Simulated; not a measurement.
Trial structure of Cd₂HgS₃, not yet relaxed:

Space group I-4m2 (No. 119). a = 4.097 Å, b = 4.097 Å, c = 17.381 Å, α = 90.00°, β = 90.00°, γ = 90.00°
| atom | site | symmetry | x | y | z |
| --- | --- | --- | --- | --- | --- |
| Cd | 4e | 2mm. | 0.5000 | 0.5000 | 0.1667 |
| Hg | 2a | -4m2 | 0.0000 | 0.0000 | 0.0000 |
| S | 2c | -4m2 | 0.0000 | 0.5000 | 0.2500 |
| S | 4f | 2mm. | 0.5000 | 0.0000 | 0.4167 |

Method: DFT PBE, scalar-relativistic, plane waves, PAW. Plane waves to 420 eV, a k mesh through Γ of 6×6×6 on the computed 6-atom cell and Gaussian smearing (0.10 eV); no spin polarisation.

Energies over the elements count from the elements' standard structures at the same level, with no fitted energy shifts. The references include crystalline Hg.

Q: How far from equilibrium is it?

A: The pressure is 5.0 GPa (the mean over three directions, positive in compression), the largest force is 0.22 eV/Å, and the energy is −0.46 eV/atom against the elements. The shortest distance is 2.51 Å.

Q: How much does it gain on relaxing, and where does it end?

A: Relaxing gains about 0.03 eV/atom in 6 ionic steps and ends at −0.488 eV/atom on the finer mesh. The symmetry stays I-4m2 (No. 119). The volume per atom grows by 8.2 %, from 24.3 to 26.3 Å³. The shortest distance goes from 2.51 Å (Cd–S and Hg–S) to 2.57 Å (Cd–S). Conventional cell: a = 4.209 Å, c = 17.818 Å. Cd has 4 S at 2.57 Å; Hg has 4 S at 2.59 Å; S on a site of symmetry -4m2 is surrounded by 4 Cd at 2.57 Å; 1 more site not described.

The last run used a 12×12×12 mesh for its 6-atom cell and Gaussian smearing of 0.02 eV. These runs have no spin–orbit coupling, which can matter for Hg. The reference form of S is held partly by dispersion forces, which this level lacks. The relaxation can't lower the symmetry of the start. A structure relaxed within its symmetry needn't be a true minimum.

Wall times with 6 atoms in the input, where recorded: PBE single point, 31 s; PBE cell relaxation (2 runs), 1.9 to 12 min each. They ran on one thread of Intel Xeon at 2.5 GHz (Skylake/Cascade Lake). Launch command: `dft run input.yaml --threads 1 --pin off --max-ram 2560MiB --backend cpu --events-out ev --progress --plain --runs-dir out`. Each time covers all that its run computed. The hosts were shared with other jobs. The program was a development build.
